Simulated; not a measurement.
**Coordination and ¹⁷O quadrupole coupling in WO₂ at a changed volume**

Cell: a measured structure from the Crystallography Open Database (COD), relaxed with PBE at fixed cell and then changed (volume scaled by 0.98, ions relaxed).

Space group P2_1/c (No. 14); a = 5.5261, b = 4.8657, c = 5.6264 Å, β = 120.44°.

```
site  Wyckoff  site symmetry       x       y       z
   W       4e              1  0.7690  0.0070  0.7838
  O5       4e              1  0.8852  0.7812  0.1223
  O9       4e              1  0.6101  0.3031  0.9060
```

One atom of each set is listed.

Computed with an electronic-structure code: DFT, PBE, plane waves and PAW, scalar-relativistic, collinear spin, 420 eV cutoff, Γ-centred 8×8×8 k-points, Fermi–Dirac smearing 0.05 eV. Start moments as typed (μB): 2 on each W, none on the rest.

Q(¹⁷O) = -25.58 mb.

Task: Order the O environments from the weakest to the strongest quadrupole coupling.
A. O9: 3 W at 1.98–2.06 Å; also 1 W at 3.32 Å
B. O5: 3 W at 1.95–2.00 Å; also 1 W at 3.18 Å

Result: A (1.62 MHz, η = 0.70), B (1.94 MHz, η = 0.57).

At O9 V_zz stands upright on the plane through its three neighbours (within 2°).

With no gap above 0.1 eV, as in a metal, the gradients converge slowly in k; expect changes of a tenth or more on a denser mesh. Without spin–orbit coupling the gradients at and beside W can be off by some per cent, at some sites by more. At this changed cell the PBE pressure is 13 GPa. The start moments die out, and the run ends without spin.

Timing: the run behind this (12 atoms in its input) needed 2.5 min of wall time on 4 threads of Arm Neoverse V2, with a peak memory of 2.5 GiB. Command: `dft run input.yaml --threads 4 --pin off --max-ram 8192MiB --backend cpu --events-out ev --progress --plain --runs-dir out`. The host was shared with other jobs. The program was a development build.
